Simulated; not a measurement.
# TaP: the cost of one run

Method: DFT r2SCAN, scalar-relativistic, plane waves, PAW.

### Step 1. The structure to begin with

The structure is tetragonal, space group I4_1md (No. 109). Conventional cell: a = 3.325 Å, b = 3.325 Å, c = 11.401 Å, α = 90.00°, β = 90.00°, γ = 90.00°. Ta (site symmetry 2mm) has 6 P at 2.53 to 2.54 Å as nearest neighbours. P (site symmetry 2mm) has 6 Ta at 2.53 to 2.54 Å as nearest neighbours.

Structure file:

```
CELL_PARAMETERS angstrom
-1.66250 1.66250 5.70070
1.66250 -1.66250 5.70070
1.66250 1.66250 -5.70070
ATOMIC_POSITIONS crystal
Ta 0.74958 0.24958 0.50000
Ta 0.99958 0.99958 0.00000
P 0.16642 0.66642 0.50000
P 0.41642 0.41642 0.00000
```

The structure comes from the Materials Project (structure only).

(A quick probe on a coarse mesh, which set the mesh and smearing, is not shown.)

### Step 3. Relaxing cell and atoms

input.yaml reads:

```yaml
crystal:
  lattice:
    - [-1.6624996, 1.6624996, 5.70069652]
    - [1.6624996, -1.6624996, 5.70069652]
    - [1.6624996, 1.6624996, -5.70069652]
  atoms:
    - { symbol: Ta, position: [0.74958442, 0.24958442, 0.5] }
    - { symbol: Ta, position: [0.99958442, 0.99958442, 0.0] }
    - { symbol: P, position: [0.16641757, 0.66641757, 0.5] }
    - { symbol: P, position: [0.41641757, 0.41641757, 0.0] }
basis:
  ecutwfc: 500
kpoints:
  mp_grid: { grid: [18, 18, 18] }
hamiltonian:
  xc: r2scan
scf:
  occupations: { method: gaussian, width: 0.1 }
output:
  forces: true
  stress: true
  eigenvalues: true
relax:
  adjacent_minimum: "off"
  f_tol: 0.005
  max_steps: 80
  cell: { stress_tol: 0.05 }
```

Launch:

```sh
$ dft run input.yaml --threads 1 --pin off --max-ram 2560MiB --backend cpu --events-out ev --progress --plain --runs-dir out
```

**Question.** How long does this run take on 1 thread of Arm Neoverse V2, shared host, and how much memory does it need?

About 8.5 min, with a peak of 1 GiB.
